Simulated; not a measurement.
The computed numbers are results of PBE, scalar-relativistic (no spin polarisation) in a plane-wave PAW code at 420 eV, 10×10×10 k-mesh, Gaussian smearing of 0.05 eV; PAW files: the program's generated set soft_2.

A crystal of composition HfX, relaxed at this level of theory, gives this pattern between 10° and 80°.

Cu Kα1 powder pattern (kinematic, no thermal factors).
2θ (°) (relative intensity): 38.15 (100), 55.06 (18), 68.95 (37)

**Question.** Which lattice and cell does the pattern come from?

**Answer.** Cubic, space group Pm-3m (No. 221), a = 3.333 Å, b = 3.333 Å, c = 3.333 Å, α = 90.00°, β = 90.00°, γ = 90.00°. The line positions fix the lattice at most, not the space group, and lines under 1 % of the strongest aren't listed; this is the group of the computed cell.

The calculation on HfX, where X is one element, gave:

| Quantity | Value |
| --- | --- |
| Band gap | zero (metallic) |
| Density of states at the Fermi level | 0.76 states/(eV·atom) |
| Bader charges | Hf 1.67; X -1.67 e |
| f electrons (orthogonalised atomic orbitals) | Hf 14.00 |
| Formation energy from the elements (0 K, uncorrected) | -0.95 eV/atom |
| Bulk modulus (Birch–Murnaghan) | 181 GPa |
| Pressure derivative B0′ | 4.5 |

Sites: Hf on 1a, X on 1b.

**Question.** Which element is X?
A. Hg
B. Au
C. Os
D. Pt

**Answer.** D. X is Pt, so the compound is HfPt.

The start was a prototype's sites filled with these elements; the Crystallography Open Database holds the compound in this structure.

Scalar-relativistic only: spin–orbit splittings of the heavy atoms' levels are missing. The relaxed cell is 10 % larger in volume than the cell of this structure in the Crystallography Open Database (16.85 Å³/atom, 1964).

Cost: 8 of the runs behind this (PBE single point; inputs of 2 atoms) took 1.2 to 8.9 s of wall time each (median 1.3 s), on 2 threads of Arm Neoverse V2. Launch command: `dft run input.yaml --threads 2 --pin off --max-ram 2662MiB --backend cpu --events-out ev --progress --plain --runs-dir out`. The hosts were shared, and the program was a development build.
